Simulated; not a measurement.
An input and the part of its output that reports the observables at the nuclei.

The cell is a COD entry, relaxed with PBE at fixed cell and then changed (volume scaled by 1.02, ions relaxed).

```yaml
crystal:
  lattice:
    - [2.949404539, 0.0, 0.0]
    - [-1.4747022695, 2.5542592568, 0.0]
    - [0.0, 0.0, 4.8217227788]
  atoms:
    - { symbol: Ag, position: [0.3333333333, 0.6666666667, 0.25] }
    - { symbol: Ag, position: [0.6666666667, 0.3333333333, 0.75] }
kpoints:
  mp_grid: { grid: [18, 18, 10] }
scf:
  occupations: { method: fermi_dirac, width: 0.05 }
hamiltonian:
  xc: pbe
  pseudopotentials: { kind: paw }
output:
  forces: true
  stress: true
  populations: true
  efg: { contact_densities: true }
  write_density: true
  write_potential: true
  elf: true
  volumetric_format: npy
relax:
  f_tol: 0.02
  max_steps: 60
```

```sh
dft run input.yaml --threads 1 --pin off --max-ram 3072MiB --backend cpu --events-out ev --progress --plain --runs-dir out
```

The run relaxes the ions first, and the block belongs to the relaxed positions.

Of the output, the block on the nuclei alone is shown; the set-up, the SCF iterations, energies, forces and stress are cut. One atom of each set with nearly equal values is shown.

```
--- PAW observables at the nuclei: V_zz in 10²¹ V/m², potentials from the cell's mean, atoms counted from 1 ---
  atom   1  Ag V_zz =    +0.098071   η = 0.0000   by run symmetry: allowed
            electrostatic potential = -7481.798853 V   contact ρ = 948410.538954 e/Å³
```

The relaxation (1 step) took 10 s of wall time (9.1 s of CPU time) and 0.48 GiB at its peak, on 1 thread of Intel Xeon 6975P-C (Granite Rapids) (x86_64; 16 cores open to the job, memory cap 3.0 GiB, no GPU), a shared host with a load of 2.2 a core.

With no gap above 0.1 eV, as in a metal, the gradients can converge slowly in k. Without spin–orbit coupling (the program notes it for Ag) the gradients can shift by some per cent, and by up to a factor of two, as the program warns.
